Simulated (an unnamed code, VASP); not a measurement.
Two plane-wave programs on LuH3

```
Lu H
1.0
     0.00000    2.46899    2.46899
     2.49368    0.00000    2.46899
     2.49368    2.46899    0.00000
Lu H
1 3
Cartesian
  0.0000 0.0000 0.0000
  2.4937 2.4690 2.4690
  1.2468 1.2345 1.2345
  3.7405 3.7035 3.7035
```

Change from the starting cell: strain e1 = +0.01, atoms carried along.

Alike in both runs: task single point; functional PBEsol; k mesh 10 × 10 × 10; occupations gaussian, width 0.05 eV; no spin polarisation.

```csv
,VASP,unnamed code
version,VASP 6.6.1,unnamed code
potentials or method,"VASP PAW PBE potentials, release 64 (Lu, H)","scalar-relativistic, plane waves, PAW"
plane-wave cutoff (eV),520,420
valence electrons in the cell,28,28
```

```csv
,VASP,unnamed code,unnamed code less VASP
gap on the k mesh at the Fermi level (eV),none,none,-
pressure (GPa),-0.9,-1.1,-0.19
largest component of the traceless stress (GPa),0.13,0.14,+0.012
```

A gap of «none» marks a metal or a gap that the smearing closes.

Caveats: the PAW data sets were made with another functional, which shifts forces and pressure a little (VASP). The runs have no spin-orbit coupling, so splittings on Lu are missing.

Cost of the runs:

- unnamed code: 1.3 s of wall time on 4 threads (processor not recorded), started by `dft run input.yaml --threads 4 --pin off --max-ram 4096MiB --backend cpu --events-out ev --progress --plain --runs-dir out`.

Each time is that of a single run on a host shared with other jobs, which can slow it. A run may also have computed things that aren't shown. The unnamed code was a development build. These times show the scale of the cost.
